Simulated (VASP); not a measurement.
SnS, 2 atoms in the cell. Symmetry: I-4m2, No. 119, tetragonal system. The conventional cell has a = 4.582 Å, b = 4.582 Å, c = 6.828 Å, α = 90.00°, β = 90.00°, γ = 90.00°. Sn (site symmetry -4m2) has 4 S at 2.86 Å as nearest neighbours. Around S (site symmetry -4m2) lie 4 Sn at 2.86 Å. The cell was built by a generator and needn't be a form met in nature. The cell isn't the ideal one: uniaxial_z strain +5.4%.

```yaml
Program: VASP 6.6.1
Task: single point
Functional: PBE
Potentials_or_basis: VASP PAW PBE potentials, release 64 (Sn_d, S)
Cutoff: 520 eV
k_mesh: 8 × 8 × 8
Occupations: fermi-dirac, width 0.02 eV
Spin: no spin polarisation
Dipole_correction: no
Further_INCAR_settings: ALGO = Fast; EDIFF = 1e-06; NBANDS = 17
```

Potentials or basis: VASP PAW PBE potentials, release 64 (Sn_d, S).

Command:

```sh
$ cat potpaw_PBE.64/Sn_d/POTCAR potpaw_PBE.64/S/POTCAR > POTCAR
$ mpirun -np 1 vasp_std > vasp.out
```

Hardware: 1 thread of AMD EPYC 9R45 96-Core Processor (Zen 5), on a shared host.

Q: Estimate the wall time of this run.

A: It took 62 s on 1 thread of AMD EPYC 9R45 96-Core Processor (Zen 5), with other jobs on the host, peak memory 0.21 GiB. Counts: scf iterations 14, k points 59.
